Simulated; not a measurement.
Start of a relaxation of TiW₂N₃:

Space group P-3m1 (No. 164). a = 3.350 Å, b = 3.350 Å, c = 8.207 Å, α = 90.00°, β = 90.00°, γ = 120.00°
```csv
atom,site,symmetry,x,y,z
Ti,1a,-3m.,0.0000,0.0000,0.0000
W,2d,3m.,0.3333,0.6667,0.6667
N,2d,3m.,0.6667,0.3333,0.8333
N,1b,-3m.,0.0000,0.0000,0.5000
```

Theory: DFT PBE, scalar-relativistic, plane waves, PAW. Cutoff 420 eV, Gaussian smearing, Γ-centred meshes. Cell and atoms relax first on a coarse mesh and then on a finer one. In between, the cell is made exact in the group found at 0.06 Å. In metals the finer mesh still leaves noise of several meV/atom or more. The steps can't lower the symmetry of their start. Collinear spin, starting moments Ti 1.0 μB; they died out on the coarse mesh, so the last step has no spin.

A guess keeps its type if space group and coordination stay and the shape of the cell changes little (axis ratios within about 15 %, angles within 6°); the volume may change.

Question: Does this structure survive the relaxation?

Answer: It keeps its type. The symmetry stays P-3m1 (No. 164). The volume per atom shrinks by 24.7 %, from 13.3 to 10.0 Å³. The shortest distance goes from 2.37 Å (Ti–N and W–N) to 2.09 Å (Ti–N). The ratio c/a of the conventional cell changes by a factor of 1.09. Counting neighbours within 15 % of an atom's shortest distance, the start has N 6, Ti 6, W 6 and the end N 6, Ti 6, W 6.

The last run used a 12×12×6 mesh (in the run's order of axes) for its 6-atom cell and Gaussian smearing of 0.10 eV. Spin–orbit coupling, which can matter for W, is left out. A structure relaxed within its symmetry needn't be a true minimum. Another cell of TiW2N3 relaxed alike, in P-62m, lies 270 meV/atom lower, so this cell isn't the stable form at this level.

Wall time of the runs with 6 atoms in the input, where recorded: PBE single point, 11 s; PBE cell relaxation (3 runs), 55 s to 3.2 min each. They ran on one thread of Arm Neoverse V2. Launch command: `dft run input.yaml --threads 1 --pin off --max-ram 2560MiB --backend cpu --events-out ev --progress --plain --runs-dir out`. This isn't a like-for-like benchmark. The hosts were shared, so the times are rough. The program was a development build.
